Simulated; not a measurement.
Level of theory: DFT PBE, scalar-relativistic, plane waves, PAW. Settings: cutoff 420 eV, Γ-centred meshes spaced at most about 0.3 Å⁻¹, and about 0.25 Å⁻¹ or finer for metals (2π included), Gaussian smearing. Spin is collinear in cells that carry moments; the others ran without spin or lost their moments.

These are static total energies at zero pressure.

Compare these two cells of ScTiF5, each relaxed at this level.

1. (no moments)

```cif
data_structure
_symmetry_space_group_name_H-M 'P4/mmm'
_symmetry_Int_Tables_number 123
_cell_length_a 5.6692
_cell_length_b 5.6692
_cell_length_c 3.8777
_cell_angle_alpha 90.000
_cell_angle_beta 90.000
_cell_angle_gamma 90.000
_cell_volume 124.63
loop_
_atom_site_label
_atom_site_type_symbol
_atom_site_symmetry_multiplicity
_atom_site_Wyckoff_symbol
_atom_site_fract_x
_atom_site_fract_y
_atom_site_fract_z
_atom_site_occupancy
Sc1 Sc 1 b 0.00000 0.00000 0.50000 1
Ti1 Ti 1 d 0.50000 0.50000 0.50000 1
F1 F 4 k 0.74774 0.74774 0.50000 1
F2 F 1 c 0.50000 0.50000 0.00000 1
```

2. (parallel moments up to 0.8 μB)

```cif
data_structure
_symmetry_space_group_name_H-M 'P4/mmm'
_symmetry_Int_Tables_number 123
_cell_length_a 5.6767
_cell_length_b 5.6767
_cell_length_c 3.8928
_cell_angle_alpha 90.000
_cell_angle_beta 90.000
_cell_angle_gamma 90.000
_cell_volume 125.44
loop_
_atom_site_label
_atom_site_type_symbol
_atom_site_symmetry_multiplicity
_atom_site_Wyckoff_symbol
_atom_site_fract_x
_atom_site_fract_y
_atom_site_fract_z
_atom_site_occupancy
Sc1 Sc 1 b 0.00000 0.00000 0.50000 1
Ti1 Ti 1 d 0.50000 0.50000 0.50000 1
F1 F 4 k 0.74917 0.74917 0.50000 1
F2 F 1 c 0.50000 0.50000 0.00000 1
```

**Question.** Which magnetic state is lower, and by how much?

**Answer.** Cell 2 is lower, by 36 meV/atom. The two are one arrangement of atoms in two magnetic states, so this is the energy between those states, with the strain that each brings. Cell 1 has space group P4/mmm (No. 123), 17.8 Å³/atom and no gap on its mesh; cell 2 has space group P4/mmm (No. 123), 17.9 Å³/atom and no gap. In cell 1, around Sc lie 4 F at 2.02 Å; around Ti lie 6 F at 1.94–1.99 Å; F on a site of symmetry m2m is surrounded by 1 Ti at 1.99 Å and 1 Sc at 2.02 Å; 1 more site not described. In cell 2, Sc is surrounded by 4 F at 2.01 Å; Ti has 6 F at 1.95–2.00 Å; around F on a site of symmetry m2m lie 1 Ti at 2.00 Å and 1 Sc at 2.01 Å; 1 more site not described. Both come from invented guesses. The lowest form computed isn't among them: it has space group C2/c (No. 15), 14.8 Å³/atom and lies 48 meV/atom below the best shown.

In such compounds of Ti a zero gap at this level may well be an artefact, since no Hubbard U is applied. Another magnetic order may lie lower.
